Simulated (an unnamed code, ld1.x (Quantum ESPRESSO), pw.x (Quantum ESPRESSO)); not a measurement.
# Equation-of-state test of one RRKJ potential (Mo (Z = 42))

- Element: molybdenum (Mo)
- Generator: ld1.x (Quantum ESPRESSO) 7.5
- Type: norm-conserving RRKJ (Kleinman–Bylander form)
- Functional: PBEsol
- Relativity: scalar-relativistic
- Frozen core: [Kr]
- Valence charge: 6
- Reference configuration: 4d5 5s1 5p0
- Partial waves: 5p (bound, empty): rc 5.38 bohr; 4d (bound): rc 1.80 bohr; 5s (bound): rc 2.25 bohr
- Local potential: the s channel
- Core correction: none

Crystal test: fcc Mo in pw.x 7.5, no spin, 14³ k-points, Fermi–Dirac smearing 0.01 Ry, cutoffs 55/220 Ry. The reference is all-electron LAPW (unnamed code) with the same functional, mesh and smearing; V0 and B0 come from Birch–Murnaghan fits to the pressures at five volumes. Errors are pseudo minus all-electron; Δ is the rms difference of the E(V) curves that follow from these fits, minima aligned, over ±6 % about the mean V0. Mesh and smearing are coarse, so the numbers serve the comparison and aren't converged zero-temperature values; the lattice is a test structure that the element need not adopt.

All-electron: a0 = 3.963 Å (V0 = 15.56 Å³/atom), B0 = 253.7 GPa.

Q: How far does the potential miss the all-electron equation of state?

A: mean pressure error (GPa): +23.72. The pressure does not cross zero within the volumes sampled, so no fit is given. The largest radius (5.38 bohr) exceeds half the bond length (2.65 bohr), so the spheres overlap, which is one possible source of error among others. This is a poor potential for the solid. Atomic configuration tests: 1 of 7 tests not solved or not reliable.

```
V (Å³/atom)  P all-electron (GPa)  P pseudo (GPa)
     14.770                 14.63           43.75
     15.158                  6.95           33.02
     15.547                  0.18           23.57
     15.936                 -5.80           15.24
     16.324                -11.08            7.90
```

Q: At the middle volume, how do free energy and pressure move when the wave cutoff is lowered (ecutrho kept at four times it)?

A:

```json
{"cutoff (Ry)": "25", "shift of F (meV/atom)": "+1849.7", "shift of P (GPa)": "-74.82"}
{"cutoff (Ry)": "33", "shift of F (meV/atom)": "+176.9", "shift of P (GPa)": "-13.08"}
{"cutoff (Ry)": "44", "shift of F (meV/atom)": "+2.8", "shift of P (GPa)": "-0.26"}
```

The run at the middle volume (104 k-points, 7 iterations) took about 5.8 s on one core of a shared host (Neoverse-V2, 96 threads, 742 GiB, load 67).
